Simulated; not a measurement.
**What DFT gives for TlAgS2**

```
CELL_PARAMETERS angstrom
2.01578 3.49143 0.00000
-2.01578 3.49143 0.00000
0.00000 0.00000 18.87997
ATOMIC_POSITIONS crystal
Ag 0.00000 0.00000 0.00000
Ag 0.33333 0.33333 0.67200
Ag 0.66667 0.66667 0.32800
Tl 0.00000 0.00000 0.50000
Tl 0.33333 0.33333 0.16300
Tl 0.66667 0.66667 0.83700
S 0.00000 0.00000 0.25300
S 0.00000 0.00000 0.74700
S 0.33333 0.33333 0.92600
S 0.66667 0.66667 0.07400
S 0.33333 0.33333 0.40600
S 0.66667 0.66667 0.59400
```

The numbers come from plane-wave PAW DFT: PBE, no spin polarisation, 420 eV, 10×10×2 Γ-centred k points, fermi-dirac occupations (width 0.1 eV). Nothing was relaxed.

(1) Is it stable against the elements?

(2) What does the stress say?

(3) Is there a gap?

(4) Where is the largest force?

(5) What do density and ELF say about some of the short contacts?

Origin: a known structure type with other elements, at an estimated volume, so it need not be a known compound. Caveats: many states at the Fermi level without spin polarisation, so a magnetic state may lie lower.

Results:

(1) -0.05 eV an atom against the elements' usual phases (free molecules for gases, crystals otherwise, with no correction for O₂ or N₂), too near zero to call. Relaxing would lower it.

(2) The pressure is -2.4 GPa (compression positive), so with the atoms held at these fractions the cell would first shrink. The principal stresses -2.8, -2.8, -1.5 GPa differ, so its shape would change too.

(3) It is a metal, with about 7 states/eV a cell as the mean within 0.25 eV of the Fermi level, mostly S p (69 %) and Ag d (16 %).

(4) The largest is on Ag2 (and as large on other atoms): 0.17 eV/Å, components (0.00, 0.00, -0.17). It makes 121° with the line to a nearest neighbour, S8 at 2.72 Å.

(5) Ag–S at 2.71 Å: least valence density 0.29 e/Å³ and ELF 0.24 there. Tl–S at 2.87 Å: least valence density 0.26 e/Å³ and ELF 0.27 there. These are pseudo-fields; inside the PAW spheres they differ from the all-electron ones.

Time and hardware: the run behind this (12 atoms in its input) took 55 s of wall time on one thread (processor not recorded). The program was a development build.
